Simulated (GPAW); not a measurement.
C:

```
C
1.0
     4.25517    0.00000    0.00000
     0.00000    4.25517    0.00000
     0.00000    0.00000    1.28229
C
1
Direct
  0.50000 0.50000 0.50000
```

The cell was built by a generator and needn't be a form met in nature.

```yaml
Program: GPAW 26.7.0
Task: relaxation of cell and atoms
Functional: PBE
Dispersion: D3(BJ)+ATM
Potentials_or_basis: GPAW PAW data sets (gpaw-data 1.2.1)
Cutoff: 800 eV
Basis: pw
k_mesh: 6 × 6 × 20
Occupations: fermi-dirac, width 0.05 eV
Spin: no spin polarisation
```

At the start: pressure -0.3 GPa; volume 23.22 Å³/atom.

Task: How do energy, volume and symmetry change on relaxing?

Result: Over 10 steps the energy falls by 71.7 meV/atom and the volume is 13.52 Å³/atom (-41.8 %); space group P4/mmm (No. 123, to 0.05 Å).

Step by step:
| step | energy change (eV) | largest force (eV/Å) | pressure (GPa) | volume (Å³) |
| --- | --- | --- | --- | --- |
| 1 | 0.0000 | 0.0000 | -0.34 | 23.22 |
| 2 | -0.0008 | 0.0000 | -1.04 | 23.17 |
| 3 | -0.0027 | 0.0000 | -1.47 | 22.85 |
| 4 | -0.0305 | 0.0000 | -10.64 | 15.81 |
| 5 | -0.0468 | 0.0000 | -9.23 | 14.85 |
| 6 | -0.0450 | 0.0000 | 7.22 | 15.02 |
| 7 | -0.0602 | 0.0000 | 1.41 | 12.34 |
| 8 | -0.0699 | 0.0000 | -2.52 | 14.54 |
| 9 | -0.0721 | 0.0000 | 0.16 | 13.78 |
| 10 | -0.0717 | 0.0000 | 0.04 | 13.52 |

Final structure:
```xyz
1
Lattice="3.2472 0.0000 0.0000 0.0000 3.2472 0.0000 0.0000 0.0000 1.2820" Properties=species:S:1:pos:R:3 pbc="T T T"
C     1.6236    1.6236    0.6410
```

Caveat: the real-space grid changes only in steps as the cell moves; the volume moved by over 15 % at a fixed basis, so the end points are rough; pairwise dispersion overbinds metals, which lowers pressure and volume.

Run time: the GPAW run behind this took 2.7 min on one thread of Intel Xeon Platinum 8488C (Sapphire Rapids). The host was shared, so the time is rough.
